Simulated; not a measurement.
Relaxing sodium (dhcp)

All numbers below come from an electronic-structure code, DFT, PBE, plane waves (420 eV) with PAW, scalar-relativistic.

k-point mesh 10×10×3, Fermi-Dirac smearing 0.1 eV, no spin polarisation. Cell and atoms relax.

Starting structure:

```
Na
1.0
     3.76404    0.00000    0.00000
    -1.88202    3.25976    0.00000
     0.00000    0.00000   12.29336
Na
4
Direct
  0.00000 0.00000 0.00000
  0.00000 0.00000 0.50000
  0.33333 0.66667 0.25000
  0.66667 0.33333 0.75000
```

What cell does the relaxation end in?

P6_3/mmc with a = 3.749 Å, c = 12.180 Å (c/a = 3.249); 37.07 Å³ per atom against 37.71 at the start (-1.7 %).

How much energy does the relaxation gain?

0.3 meV per atom.

Time and hardware: the PBE relaxation behind this (4 atoms in its input) took 20 s (wall time) on one thread of Intel Xeon Platinum 8259CL (Skylake/Cascade Lake). The host was shared, and the program was a development build.
